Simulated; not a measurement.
# HfSi2: the cost of one run

Computed with an electronic-structure code (DFT PBE, scalar-relativistic, plane waves, PAW, unless a step's input says otherwise).

**1. The starting structure**

Symmetry: P4/mmm, No. 123, tetragonal system. Conventional cell: a = 2.920 Å, b = 2.920 Å, c = 6.191 Å, α = 90.00°, β = 90.00°, γ = 90.00°. Around Hf (site symmetry 4/mmm) lie 8 Si at 2.82 Å and 4 Hf at 2.92 Å. Si (site symmetry 4mm) is surrounded by 5 Si at 2.36 to 2.92 Å and 4 Hf at 2.82 Å.

Structure file:

```xyz
3
Lattice="2.9197 0.0000 0.0000 0.0000 2.9197 0.0000 0.0000 0.0000 6.1914" Properties=species:S:1:pos:R:3 pbc="T T T"
Hf    1.4599    1.4599    0.0000
Si    0.0000    0.0000    4.2735
Si    0.0000    0.0000    1.9180
```

The cell was relaxed beforehand at this level, from a generated guess; it needn't be the stable form of this composition. At a tolerance of 0.05 Å it has space group P4/mmm (No. 123); it has 17.59 Å³/atom, an uncorrected energy of -0.24 eV/atom over the elements.

**2. Electronic structure at the relaxed geometry**

The input, input.yaml:

```yaml
crystal:
  lattice:
    - [2.9197272862, 0.0, 0.0]
    - [0.0, 2.9197272862, 0.0]
    - [0.0, 0.0, 6.1914353584]
  atoms:
    - { symbol: Hf, position: [0.5, 0.5, 0.0] }
    - { symbol: Si, position: [0.0, 0.0, 0.6902245652] }
    - { symbol: Si, position: [0.0, 0.0, 0.3097754348] }
basis:
  ecutwfc: 420
kpoints:
  mp_grid: { grid: [16, 16, 8] }
  band_path:
    path:
      - [[0.0, 0.0, 0.0], [0.0, 0.5, 0.0], [0.5, 0.5, 0.0], [0.0, 0.0, 0.0], [0.0, 0.0, 0.5], [0.0, 0.5, 0.5], [0.5, 0.5, 0.5], [0.0, 0.0, 0.5]]
      - [[0.0, 0.5, 0.0], [0.0, 0.5, 0.5]]
      - [[0.5, 0.5, 0.0], [0.5, 0.5, 0.5]]
    npoints: 14
hamiltonian:
  xc: pbe
scf:
  occupations: { method: gaussian, width: 0.1 }
  n_extra_bands: 7
output:
  forces: true
  stress: true
  eigenvalues: true
  populations: true
  dos: { projected: true, de: 0.02, nscf_kmesh: { grid: [20, 20, 10] } }
  bader: true
  write_density: true
  write_potential: true
  elf: true
  volumetric_format: npy
```

Started as:

```bash
$ dft run input.yaml --threads 1 --pin off --max-ram 2560MiB --backend cpu --events-out ev --progress --plain --runs-dir out
```

**Question.** How long does this run take on 1 thread of Arm Neoverse V2, shared host, and how much memory does it need?

About 46 s, with a peak of 0.56 GiB.
